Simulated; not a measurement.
Structure: an ordered 8-atom cell of AlGaN2 on the rocksalt lattice (I4_1/amd), at its r2SCAN minimum. Space group I4_1/amd (No. 141), tetragonal; conventional cell a = 4.129 Å, c = 8.281 Å, 8.82 Å³ an atom. Al is surrounded by 6 N at 2.02–2.07 Å; N is surrounded by 3 Al at 2.02–2.07 Å and 3 Ga at 2.07–2.12 Å; Ga is surrounded by 6 N at 2.07–2.12 Å.

```
Al N Ga
1.0
    -2.06444    2.06444    4.14070
     2.06444   -2.06444    4.14070
     2.06444    2.06444   -4.14070
Al N Ga
2 4 2
Direct
  0.75000 0.25000 0.50000
  0.00000 0.00000 0.00000
  0.50598 0.00598 0.50000
  0.75598 0.75598 0.00000
  0.99402 0.49402 0.50000
  0.24402 0.24402 0.00000
  0.25000 0.75000 0.50000
  0.50000 0.50000 0.00000
```

3 runs of a plane-wave code on this cell differ in the functional (and in the settings that go with it). Levels are in eV from each run's valence top; v1 is the last filled band, c1 the first empty one.

Run A, mean stress -1.6 GPa (compression positive):
```tsv
point	v4	v3	v2	v1	c1	c2
Γ	-3.12	-0.21	-0.21	-0.20	4.18	5.74
X	-0.62	-0.62	-0.03	-0.03	7.46	7.46
P	-1.17	-1.17	-0.03	-0.03	8.57	8.57
N	-2.52	-2.33	-1.22	-0.68	8.43	8.56
M	-1.88	-1.88	-1.78	-1.78	4.25	4.25
S	-2.33	-2.28	-0.70	-0.64	6.81	7.73
```

Run B, mean stress 0.0 GPa (compression positive):
```tsv
point	v4	v3	v2	v1	c1	c2
Γ	-2.96	-0.20	-0.20	-0.19	2.73	4.22
X	-0.58	-0.58	-0.03	-0.03	6.13	6.13
P	-1.09	-1.09	-0.03	-0.03	7.18	7.18
N	-2.38	-2.14	-1.14	-0.63	6.79	6.86
M	-1.77	-1.77	-1.66	-1.66	2.80	2.80
S	-2.19	-2.12	-0.65	-0.60	5.26	6.10
```

Run C, mean stress -1.5 GPa (compression positive):
```tsv
point	v4	v3	v2	v1	c1	c2
Γ	-3.11	-0.20	-0.20	-0.19	3.47	5.03
X	-0.62	-0.62	-0.03	-0.03	6.73	6.73
P	-1.15	-1.15	-0.03	-0.03	7.83	7.83
N	-2.50	-2.31	-1.20	-0.67	7.68	7.81
M	-1.86	-1.86	-1.76	-1.76	3.54	3.54
S	-2.31	-2.26	-0.69	-0.63	6.08	6.98
```

Task: Match the runs to r2SCAN, HSE06, PBE0.

Result: A is PBE0, B is r2SCAN, C is HSE06. In order of the gap: r2SCAN 2.73, HSE06 3.47, PBE0 4.18 eV. The stress vanishes for r2SCAN, which relaxed the cell.

No spin polarisation and no zero-point or thermal motion; the cell was built from a prototype and may be hypothetical.

Spin-orbit coupling is left out.

The stress of a hybrid is loosely converged in these runs.

Wall times with 8 atoms in the input: PBE band structure, 5 s on 2 threads; r2SCAN single point, 8.3 s on 2 threads; PBE relaxation, 29 s on 2 threads; r2SCAN relaxation, 35 s on 2 threads; HSE06 single point, 70 s on one NVIDIA H100 GPU, with 2 threads; PBE0 single point, 79 s on one NVIDIA H100 GPU, with 2 threads. They ran on 2 threads of AMD EPYC 7R13 (Zen 3), plus one NVIDIA H100 GPU for 2 of the runs. The times give a sense of scale, and aren't a controlled comparison. The hosts were shared, so the times are rough. The program was a development build.
